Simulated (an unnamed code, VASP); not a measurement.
# Two plane-wave programs on MgO2

```xyz
6
Lattice="-2.1540 2.1540 2.6296 2.1540 -2.1540 2.6296 2.1540 2.1540 -2.6296" Properties=species:S:1:pos:R:3 pbc="T T T"
Mg    0.0000    0.0000    1.3148
Mg    0.0000    0.0000    3.9444
O     2.6763    0.5223    0.0000
O     1.6316    0.5223    2.6296
O    -0.5223    1.6316    2.6296
O     0.5223    1.6316    0.0000
```

Alike in both runs: functional PBE; k mesh 8 × 8 × 8; occupations gaussian, width 0.02 eV; no spin polarisation.

The unnamed code relaxed the structure, and its values are those at the end. VASP's run is a single point on that final structure, the one shown.

```csv
,VASP,unnamed code
version,VASP 6.6.1,unnamed code
potentials or method,"VASP PAW PBE potentials, release 64 (Mg, O)","scalar-relativistic, plane waves, PAW"
plane-wave cutoff (eV),520,420
valence electrons in the cell,28,44
```

```tsv
	VASP	unnamed code	unnamed code less VASP
gap on the k mesh at the Fermi level (eV)	2.95	2.99	+0.034
least direct gap on the mesh (eV)	3.83	3.87	+0.033
pressure (GPa)	15.7	16.0	+0.32
rms of the force components (eV/Å)	0.090	0.000	-0.0895
```

The two sets of potentials don't hold the same shells in valence.

Caveats: so large a pressure means that the cell lies far from this level's equilibrium, or that cutoff or potentials fall short (VASP). A k mesh can miss the band edges.

Run times:

- unnamed code: 30 s of wall time on 1 thread of an AMD EPYC 7R43 (Zen 3), started by `dft run input.yaml --threads 1 --pin off --max-ram 2560MiB --backend cpu --events-out ev --progress --plain --runs-dir out`.

Each run was timed once on a shared host, so it is rough. The unnamed code's time covers its whole relaxation, of 7 steps. The unnamed code was a development build. These times show the scale of the cost.
